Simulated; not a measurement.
Computed with DFT PBE, scalar-relativistic, plane waves, PAW. All cells share a 420 eV cutoff and Γ-centred k meshes spaced at most about 0.3 Å⁻¹ (about 0.25 or finer for metals, 2π included). No spin polarisation in the final relaxations.

Temperature and zero-point effects are left out.

Two relaxed structures of Mo3Ru:

A.

Space group Fm-3m (No. 225). a = 6.265 Å, b = 6.265 Å, c = 6.265 Å, α = 90.00°, β = 90.00°, γ = 90.00°
```
atom  site  symmetry       x       y       z
  Mo    8c      -43m  0.2500  0.2500  0.7500
  Mo    4a      m-3m  0.0000  0.0000  0.0000
  Ru    4b      m-3m  0.5000  0.0000  0.0000
```

B.

Space group Pmmm (No. 47). a = 2.733 Å, b = 3.988 Å, c = 5.662 Å, α = 90.00°, β = 90.00°, γ = 90.00°
| atom | site | symmetry | x | y | z |
| --- | --- | --- | --- | --- | --- |
| Mo | 2t | mm2 | 0.5000 | 0.5000 | 0.2412 |
| Mo | 1c | mmm | 0.0000 | 0.0000 | 0.5000 |
| Ru | 1a | mmm | 0.0000 | 0.0000 | 0.0000 |

Question: Which form is favoured at zero pressure, and by what margin per atom?

Answer: A is lower, by 62 meV/atom. A has the BiF3 (D0_3) type, space group Fm-3m (No. 225), 15.4 Å³/atom and no gap on its mesh; B has Mo and Ru ordered on fcc sites, space group Pmmm (No. 47), 15.4 Å³/atom and no gap. Counting all near atoms (those within 1.25 times the shortest distance at each site; a plus sign parts nearer from farther groups), A has Mo 8+6, Ru 8+6 and B has Mo 12, Ru 12. Even the lower one lies +0.17 eV/atom against the reference forms of the elements (uncorrected), so neither is stable at this level. Both come from invented guesses.

Cells relaxed within their symmetry can be saddle points.

Timing: of two of the runs behind this (PBE cell relaxation; inputs of 4 atoms), the shorter took 63 s of wall time and the longer 7.2 min, on one thread of Intel Xeon at 2.5 GHz (Skylake/Cascade Lake). Launch command: `dft run input.yaml --threads 1 --pin off --max-ram 2560MiB --backend cpu --events-out ev --progress --plain --runs-dir out`. The hosts were shared, so the times are rough. The program was a development build.
